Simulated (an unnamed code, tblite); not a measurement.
# WS₂ with GFN2-xTB from a Python script

These are simulated results from tblite 0.8.0, not measurements. The cell was built from a prototype and was relaxed with r2SCAN+rVV10 in plane waves (unnamed code). It may be hypothetical. It is a pair of stacked sheets, repeated along a and b, with vacuum along c. All runs are without spin polarisation.

The sheet's in-plane cell has a = 3.171 Å, b = 3.171 Å (γ = 120.0°), and its outermost atoms lie 9.38 Å apart along the normal. W has 6 S at 2.41 Å; S has 3 W at 2.41 Å.

tblite solves periodic systems at the zone centre alone, so the script builds a cluster of 3×3×1 conventional cells (54 atoms), which folds in a coarse mesh of k points.

The script, run.py:

```python
import json
from ase import Atoms
from ase.build import make_supercell
from ase.units import Bohr, GPa, Hartree
from tblite.interface import Calculator

atoms = Atoms(['W', 'S', 'S', 'W', 'S', 'S'],
              cell=[[3.17054049, 0.0, 0.0], [-1.58527025, 2.74576861, 0.0], [0.0, 0.0, 43.90014144]],
              scaled_positions=[[0.333333333, 0.666666667, 0.247669046], [0.666666667, 0.333333333, 0.283245573], [0.666666667, 0.333333333, 0.212081452], [0.666666667, 0.333333333, 0.390148376], [0.0, 0.0, 0.425729459], [0.0, 0.0, 0.354559566]],
              pbc=True)
cluster = make_supercell(atoms, [[3, 0, 0], [0, 3, 0], [0, 0, 1]])
calc = Calculator('GFN2-xTB', cluster.numbers, cluster.positions / Bohr, lattice=cluster.cell[:] / Bohr, periodic=cluster.pbc)
calc.set('temperature', 0.02 / Hartree)
calc.set('max-iter', 150)
res = calc.singlepoint()
levels = res.get('orbital-energies') * Hartree
nv = round(res.get('orbital-occupations').sum() / 2)
cells = len(cluster) // len(atoms)
out = {'energy_per_cell': res.get('energy') * Hartree / cells, 'homo': levels[nv - 1], 'lumo': levels[nv],
       'stress': (-res.get('virial') * Hartree / cluster.get_volume() / GPa).tolist(), 'charges': res.get('charges')[:len(atoms)].tolist(), 'electrons': 2 * nv / cells}
json.dump(out, open('results.json', 'w'))
for key, value in out.items():
    print(key, value)
```

Command: `python run.py`.

Output:

```
------------------------------------------------------------
  cycle        total energy    energy error   density error
------------------------------------------------------------
      1     -158.4978676367  -1.5905603E+02   5.0408447E-01
      2     -123.8645875012   3.4633280E+01   1.4353797E+00
      3     -164.0832447724  -4.0218657E+01   1.6182129E-01
      4     -160.6114327404   3.4718120E+00   2.1628292E-01
      5     -164.1428816187  -3.5314489E+00   6.1486911E-02
      6     -163.8948630414   2.4801858E-01   1.6051636E-01
      7     -164.3361071987  -4.4124416E-01   6.2956316E-02
      8     -164.3201747339   1.5932465E-02   6.5493830E-02
      9     -164.4620688628  -1.4189413E-01   4.6058969E-02
     10     -164.4693724026  -7.3035397E-03   4.4775717E-02
     11     -164.4995949944  -3.0222592E-02   2.7315652E-02
     12     -164.5083308536  -8.7358593E-03   1.9280030E-02
     13     -164.5139144653  -5.5836117E-03   1.3425161E-02
     14     -164.5204578715  -6.5434062E-03   8.3615664E-03
     15     -164.5211327200  -6.7484857E-04   1.6524777E-03
     16     -164.5211620344  -2.9314389E-05   1.1425902E-03
     17     -164.5211835146  -2.1480214E-05   1.4179142E-03
     18     -164.5211987740  -1.5259379E-05   3.4196314E-04
     19     -164.5211997650  -9.9101948E-07   3.1049352E-04
     20     -164.5212005104  -7.4531462E-07   2.6833005E-04
     21     -164.5212024873  -1.9769296E-06   7.5152600E-05
     22     -164.5212025068  -1.9495587E-08   8.2384208E-05
     23     -164.5212025787  -7.1956975E-08   8.2370069E-05
     24     -164.5212026366  -5.7835337E-08   2.3771082E-05
     25     -164.5212026402  -3.6054644E-09   3.3370398E-05
     26     -164.5212026386   1.6065371E-09   2.6189702E-05
     27     -164.5212026469  -8.3457223E-09   1.3894729E-05
------------------------------------------------------------

energy_per_cell -497.4277727131465
homo -11.494447334089113
lumo -10.042986279065628
stress [[0.7399219976455164, -1.3844079590500416e-06, 5.611341003492595e-07], [-1.3844079591873827e-06, 0.7399201045804835, -3.879126098568112e-07], [5.611341003863354e-07, -3.879126099881264e-07, 1.9104374978167307]]
charges [-0.07657698902889298, 0.019963769645840374, 0.05674565508717416, -0.07653842015344015, 0.05660311328931931, 0.019806673771972642]
electrons 36.0
```

The cycle table is in hartree for the whole cluster, and the lines after it are in eV (the energy for one cell). The printed stress is in GPa and positive in compression, and the pressure is its mean diagonal, here averaged over the vacuum too.

GFN2-xTB gives a gap of 1.45 eV. On the same cell, plane-wave PBE (unnamed code, 12×12×1 k points and the special points) gives a gap of 1.42 eV and r2SCAN a gap of 1.51 eV; on shared hosts these took about 33 and 85 core-seconds on the 6-atom cell. Spin-orbit coupling, left out in all these runs, can cut or reorder the gap by tenths of an eV, up to about 1 eV with Pb or Bi. xTB was fitted to molecules, so gaps, charges and pressures of solids can be far off, and the gap also depends on the size of the cluster.

xTB was fitted mostly to molecules, and a small cluster samples few k points, so gaps, pressures and kinks along a curve can be far from a solid's.

Spin-orbit coupling is left out, which matters wherever the heavy atoms make up the band edges.
